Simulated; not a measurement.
Two free-standing sheets computed with a plane-wave code: SnO2 (2H monolayer, relaxed with r2SCAN, a = 3.062 Å); TiO2 (1T monolayer, relaxed with r2SCAN, a = 2.973 Å). These are one-electron levels of isolated sheets against the vacuum level; interface dipoles and quasiparticle corrections are left out. No spin polarisation and no zero-point or thermal terms; whether a cell exists isn't addressed.

| level | SnO2 valence top (eV) | SnO2 conduction bottom (eV) | TiO2 valence top (eV) | TiO2 conduction bottom (eV) |
| --- | --- | --- | --- | --- |
| PBE | -8.41 | -7.74 | -8.28 | -5.50 |
| r2SCAN | -8.86 | -7.81 | -8.68 | -5.54 |
| HSE06 | -9.70 | -7.72 | -9.43 | -5.08 |
| PBE0 | -10.11 | -7.40 | -9.83 | -4.72 |

Problem. Work out the band offsets of the pair with HSE06.

Solution. Valence offset: -9.43 − (-9.70) = 0.27 eV, with TiO2 on top. Conduction offset: |-7.72 − (-5.08)| = 2.64 eV, with SnO2 lower.

Problem. Which type of alignment is that, and where do carriers collect?

Solution. Type II: holes collect in TiO2 and electrons in SnO2, across an interlayer gap of -7.72 − (-9.43) = 1.71 eV. All levels in the table give this type.

Problem. What is the lattice mismatch?

Solution. (2.973 − 3.062)/3.062 = -2.9 %, so a stack forms a moiré pattern or strains both layers.

Problem. Do the edges of SnO2 straddle the water redox levels at pH 0, −4.44 and −5.67 eV?

Solution. The conduction bottom, -7.72 eV, lies 3.28 eV below H⁺/H₂, and the valence top, -9.70 eV, 4.03 eV below O₂/H₂O: no.

No spin-orbit coupling is included; it can move band edges with weight on the heavy atoms by tenths of an eV.

Where an edge lies off the special points, it is a point of the mesh or the k point where a search put PBE's edge or least direct gap, reused for the other functionals, whose own edges may lie a little apart; PBE's own value is read along its path and can be a few hundredths of an eV high.

The meshes of the hybrids are coarse, so their gaps aren't converged to the digits shown.

For some runs the program warns that the potential is rough where the density is thin, which bears on empty states near the vacuum.

Run times: 12 timed runs behind this (inputs of 3 atoms) needed 3.7 to 47 s of wall time each (median 19 s), on 1 to 2 threads of AMD EPYC 7R13 (Zen 3), plus one NVIDIA H100 GPU for 8 of the runs. For example: PBE band structure (2 runs), 3.7 to 13 s each on 1 to 2 threads; r2SCAN relaxation (2 runs), 15 to 20 s each on one NVIDIA H100 GPU, with 1 to 2 threads; PBE relaxation (2 runs), 18 to 23 s each on one NVIDIA H100 GPU, with 1 to 2 threads; HSE06 single point (2 runs), 22 to 47 s each on one NVIDIA H100 GPU, with 1 to 2 threads. This isn't a like-for-like benchmark. The hosts were shared, and the program was a development build.
